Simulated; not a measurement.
All numbers below come from DFT PBE, scalar-relativistic, plane waves, PAW. All cells share a 420 eV cutoff and Γ-centred k meshes spaced at most about 0.3 Å⁻¹ (about 0.25 or finer for metals, 2π included). No spin polarisation.

Temperature and zero-point effects are left out.

Two forms of La3Si2O were relaxed alike.

A.

```xyz
6
Lattice="7.8029 0.0000 0.0000 -3.9014 6.7575 0.0000 0.0000 0.0000 3.9840" Properties=species:S:1:pos:R:3 pbc="T T T"
La    3.9014    0.0000    1.9920
La    1.9507    3.3787    1.9920
La   -1.9507    3.3787    1.9920
Si    0.0000    4.5050    0.0000
Si    3.9014    2.2525    0.0000
O     0.0000    0.0000    0.0000
```

B.

```xyz
12
Lattice="7.0546 0.0000 0.0000 -3.5273 6.1095 0.0000 0.0000 0.0000 13.3998" Properties=species:S:1:pos:R:3 pbc="T T T"
La   -1.5800    4.9852    3.3500
La    0.0000    2.2485    3.3500
La    1.5800    4.9852    3.3500
La    5.1073    1.1243   10.0499
La    3.5273    3.8609   10.0499
La    1.9473    1.1243   10.0499
Si    0.0000    0.0000    1.1736
Si    0.0000    0.0000    5.5263
Si    0.0000    0.0000   12.2262
Si    0.0000    0.0000    7.8735
O     0.0000    0.0000    3.3500
O     0.0000    0.0000   10.0499
```

Problem. Which form is favoured at zero pressure, and by what margin per atom?

Solution. A is lower, by 259 meV/atom. A has space group P6/mmm (No. 191), 35.0 Å³/atom and no gap on its mesh; B has space group P6_3/mmc (No. 194), 48.1 Å³/atom and no gap. The shortest distance is 3.01 Å (La–Si) in A and 2.18 Å (Si–O) in B. B holds Si–Si pairs (shortest 2.35 Å); in A the shortest Si–Si distance is 3.98 Å. The denser one is the lower, and pressure would at first widen the difference. Even the lower one lies +0.09 eV/atom against the reference forms of the elements (uncorrected), a margin that errors in the energy of the gaseous reference can exceed. In A, La is surrounded by 4 Si at 3.01 Å, 6 La at 3.90–3.98 Å and 4 O at 4.38 Å; Si has 6 La at 3.01 Å, 2 Si at 3.98 Å, 3 Si at 4.50 Å and 3 O at 4.50 Å; O has 2 O at 3.98 Å, 12 La at 4.38 Å and 6 Si at 4.50 Å (long against the sum of covalent radii). In B, La has 1 O at 2.25 Å and 2 Si at 3.13 Å; Si has 1 O at 2.18 Å, 1 Si at 2.35 Å and 3 La at 3.13 Å; O has 2 Si at 2.18 Å and 3 La at 2.25 Å. Both come from invented guesses. The lowest form computed isn't among them: it has space group R-3m (No. 166), 23.1 Å³/atom and lies 1.29 eV/atom below the best shown.

O stands nearly free of neighbours here, and without spin polarisation the energy of such atoms comes out too high. A magnetic state wasn't ruled out in cells without spin, among them P6/mmm. Cells relaxed within their symmetry can be saddle points. Some structure types and database cells were kept out of the candidates from the start, so a known form may be missing.
